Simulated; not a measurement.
# Relaxing Cs₂H₆Pt

Computed with DFT PBE, scalar-relativistic, plane waves, PAW. Cutoff 420 eV, Γ-centred k mesh, Gaussian smearing, no spin polarisation in the final step.

Cs₂H₆Pt was placed on the sites of a reported Ti6Si2B cell (P-62m, No. 189), with Pt in place of B, Cs in place of Si, H in place of Ti, at a guessed volume.

```xyz
9
Lattice="7.5649 0.0000 0.0000 -3.7825 6.5514 0.0000 0.0000 0.0000 3.7124" Properties=species:S:1:pos:R:3 pbc="T T T"
Cs    0.0000    4.3676    1.8562
Cs    3.7825    2.1838    1.8562
H     4.5359    0.0000    0.0000
H     1.5145    2.6232    0.0000
H    -2.2680    3.9282    0.0000
H     1.8292    0.0000    1.8562
H     2.8679    4.9673    1.8562
H    -0.9146    1.5841    1.8562
Pt    0.0000    0.0000    0.0000
```

Cell and atoms relax at zero pressure; the relaxation can't lower the symmetry of the start. After a coarse first stage the cell is made exact in the group found at 0.06 Å.

Energies over the elements count from the elements' standard structures at the same level (H₂ as a molecule), with no empirical corrections.

**Question.** Which crystal results?

**Answer.** It keeps P-62m (No. 189), but not the shape of the type it started on. Conventional cell: a = 6.646 Å, c = 3.619 Å. Cs has 9 H at 3.08–3.12 Å; H on Wyckoff site f (3 atoms of the primitive cell) has 1 Pt at 1.73 Å; H on Wyckoff site g (3 atoms of the primitive cell) is coordinated by 2 H at 1.50 Å; around Pt lie 3 H at 1.73 Å and 6 H at 2.01 Å.

```xyz
9
Lattice="6.6456 0.0000 0.0000 -3.3228 5.7553 0.0000 0.0000 0.0000 3.6187" Properties=species:S:1:pos:R:3 pbc="T T T"
Cs    0.0000    3.8368    1.8093
Cs    3.3228    1.9184    1.8093
H     4.9196    0.0000    0.0000
H     0.8630    1.4947    0.0000
H    -2.4598    4.2605    0.0000
H     0.8659    0.0000    1.8093
H     2.8898    5.0053    1.8093
H    -0.4330    0.7499    1.8093
Pt    0.0000    0.0000    0.0000
```

**Question.** What are its volume, energy, density and gap?

**Answer.** The volume per atom is 15.38 Å³ and the density is 5.60 g/cm³. The energy over the elements is 0.20 eV/atom and the gap on the 6×6×10 mesh is 0 eV (a metal).

The final run used a 6×6×10 mesh on its 9-atom cell and 0.10 eV smearing. The k mesh leaves about 4 meV/atom of noise in metals. Spin–orbit coupling is left out. A structure relaxed within its symmetry needn't be a true minimum.

Cost: 3 runs of about 3.2 core-minutes in all, on Arm Neoverse V2 (shared hosts).